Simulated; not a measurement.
This log comes from an electronic-structure code, run on antiperovskite Ba3PbO. The geometry is the r2SCAN minimum.

Structure:
```cif
data_structure
_symmetry_space_group_name_H-M 'P 1'
_symmetry_Int_Tables_number 1
_cell_length_a 5.4866
_cell_length_b 5.4866
_cell_length_c 5.4866
_cell_angle_alpha 90.000
_cell_angle_beta 90.000
_cell_angle_gamma 90.000
_cell_volume 165.16
loop_
_atom_site_label
_atom_site_type_symbol
_atom_site_fract_x
_atom_site_fract_y
_atom_site_fract_z
_atom_site_occupancy
Pb1 Pb 0.00000 0.00000 0.00000 1
O1 O 0.50000 0.50000 0.50000 1
Ba1 Ba 0.50000 0.50000 0.00000 1
Ba2 Ba 0.50000 0.00000 0.50000 1
Ba3 Ba 0.00000 0.50000 0.50000 1
```

Abridged output:
```
scf.n_extra_bands = 5 over 25 filled bands (N_el = 50.0): the run solves 30 bands
Crystal: 5 atoms, lattice volume = 165.163 Å³
Basis set: ecut = 420 eV, 3239 PW (Γ)
Bands: 30, of which v1, the nominal top of the filled ones, is band 25 counted from 1 (24 counted from 0)
Symmetry: 48 space group operations
Space group: Pm-3m (ITA 221)
k-points: 20 of 216
preconditioner: auto → Resta (q_TF=auto, 2.236 Å⁻¹)  ε∞=3.4  [σ=0.020 eV  ℏωp=19.2 eV]
SCF converged after 7 iterations
Free energy (F): -30326.929288 eV
Internal energy: -30326.928767 eV  (E = F + TS)
E sigma→0 (E₀):  -30326.929028 eV
Entropy (-TS):   -0.000521 eV (-0.104 meV/atom)
Fermi energy:    9.453406 eV
--- Forces (eV/Å), atoms counted from 1 ---
  atom   1  Pb      0.00000      0.00000      0.00000
  atom   2  O       0.00000      0.00000      0.00000
  atom   3  Ba      0.00000      0.00000      0.00000
  atom   4  Ba      0.00000      0.00000      0.00000
  atom   5  Ba      0.00000      0.00000      0.00000
--- Stress (GPa, compression-positive) ---
        0.607722       0.000000       0.000000
        0.000000       0.607722       0.000000
        0.000000       0.000000       0.607722
  P = ⅓ Tr σ = 0.6077 GPa (6.077 kbar)
--- Band table (eV; the first three rows and the last of 20) ---
  k-point 0: bands = […, 6.6524, 6.6524, 6.6524, 9.2488, 9.2488, 9.5587, 9.5587, 9.5587, 9.8802, 9.8802, …]
  k-point 1: bands = […, 6.3209, 6.6262, 6.6262, 8.4882, 9.2484, 9.2484, 9.4860, 9.6315, 9.8914, 10.3291, …]
  k-point 2: bands = […, 5.7299, 6.5801, 6.5801, 7.5908, 8.9223, 8.9223, 9.8094, 10.1151, 10.5149, 11.1780, …]
  k-point 19: bands = […, 5.1371, 5.1371, 5.1371, 9.2362, 9.2362, 9.2362, 10.3411, 10.3411, 10.3411, 11.5358, …]
```

Question: What input produced it? Give the YAML, leaving the band path aside.

Answer:
```yaml
crystal:
  # lattice and atoms as above
kpoints:
  mp_grid: { grid: [6, 6, 6] }
hamiltonian:
  xc: pbe
scf:
  occupations: { method: fermi_dirac, width: 0.02 }
  n_extra_bands: 5
output:
  forces: true
  stress: true
  eigenvalues: true
```
There is no exchange loop, so no exact exchange. The compression on the r2SCAN cell fits PBE, which tends to larger cells. A single point prints forces and stress when the output block asks for them. Close relatives of this functional can't be ruled out from these lines alone. Not every key shows in the log; this is the file that was used, less any keys that only write grids.

With PBE the bands overlap by 0.16 eV (counted from 1, band 25 peaks at Γ and band 26 bottoms out at Γ–X (0.20 of the way from Γ)): no gap.

Run as `dft run input.yaml --threads 2 --pin off --max-ram 20275MiB --backend cpu --events-out ev --progress --plain --runs-dir out`. It took 5.5 s on 2 threads of AMD EPYC 7R13 Processor (Zen 3), with other jobs on the host, load about 1.9 per core; peak host memory 0.68 GiB.

Values at 0 K without nuclear motion; spin polarisation is off, and the phase may be a hypothetical one.

No spin-orbit coupling is included; it can move band edges with weight on the heavy atoms by tenths of an eV.

Where bands overlap, v1 and c1 are numbered by the electron count and aren't everywhere filled or empty.

Where bands overlap the cell is a metal at that level, and these k meshes limit energies, forces and stress. Overlaps of a few tenths of an eV in semilocal functionals can be an artefact that a hybrid or GW lifts.
